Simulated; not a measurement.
Computed with DFT PBE, scalar-relativistic, plane waves, PAW. All cells share a 420 eV cutoff and Γ-centred k meshes spaced at most about 0.3 Å⁻¹ (about 0.25 or finer for metals, 2π included). No spin polarisation.

Each guess is relaxed in cell and atoms at zero pressure, on a coarse mesh first where it starts far from rest and then on a converged one. The steps can't lower the symmetry of the start, but it can rise. Energies are static (0 K, no zero-point motion).

Two unrelaxed guesses for Ge₂F₃:

Guess 1.

```xyz
5
Lattice="0.0000 3.6136 3.6649 3.2423 0.0000 3.6649 3.2423 3.6136 0.0000" Properties=species:S:1:pos:R:3 pbc="T T T"
Ge    3.2423    3.6136    5.4583
Ge    3.2423    3.6136    1.8714
F     4.6119    3.6136    3.6649
F     1.8727    3.6136    3.6649
F     3.2423    3.6136    3.6649
```

Guess 2.

```xyz
5
Lattice="4.1904 0.0000 0.0000 0.0000 4.1904 0.0000 0.0000 0.0000 4.1904" Properties=species:S:1:pos:R:3 pbc="T T T"
Ge    2.0952    2.0952    2.0952
Ge    0.0000    0.0000    0.0000
F     2.0952    0.0000    0.0000
F     0.0000    2.0952    0.0000
F     0.0000    0.0000    2.0952
```

Problem. Which guess leads to the lower structure, and by how much?

Solution. Guess 1 ends lower, by 0.32 eV/atom. Guess 1: Fmmm at 17.2 Å³/atom → Fmmm at 22.1 Å³/atom; Guess 2: Pm-3m at 14.7 Å³/atom → Pm-3m at 17.1 Å³/atom. Counting F atoms around Ge (those within 1.25 times the shortest such distance or 1.15 times the sum of covalent radii, 1.27 where that leaves under three; the shortest distance is added where it exceeds 1.18 times the sum of covalent radii; a slash parts the counts of unlike sites), the end of guess 1 has Ge 3 from 2.1 Å and the end of guess 2 has Ge 6 from 2.2 Å/12 from 3.1 Å. End of guess 1. Conventional cell: a = 5.571 Å, b = 7.493 Å, c = 10.582 Å. Ge is surrounded by 3 F at 2.09–2.13 Å; F on a site of symmetry mm2 has 2 Ge at 2.09 Å; around F on a site of symmetry mmm lie 2 Ge at 2.13 Å. End of guess 2. Conventional cell: a = 4.404 Å. Ge on its first site is surrounded by 12 F at 3.11 Å (long against covalent radii, as for large ions); around Ge on its second site lie 6 F at 2.20 Å; F is surrounded by 2 Ge at 2.20 Å, 4 Ge at 3.11 Å and 8 F at 3.11 Å.

Ends held by symmetry can be saddle points. Neither end is the lowest form computed: that has space group P4mm (No. 99) and lies 40 meV/atom below the better end. Weakly bound directions are ill-defined at this level, which has no dispersion term (Fmmm), and this can change margins and order among such cells. In Fmmm, Pm-3m an odd number of electrons in the primitive cell allows no gap without spin; a larger cell or a magnetic state could open one. Ge stands nearly free of neighbours here, and without spin polarisation the energy of such atoms comes out too high. A magnetic state wasn't ruled out in cells without spin, among them Fmmm, Pm-3m. Some structure types and database cells were kept out of the candidates from the start, so a known form may be missing.
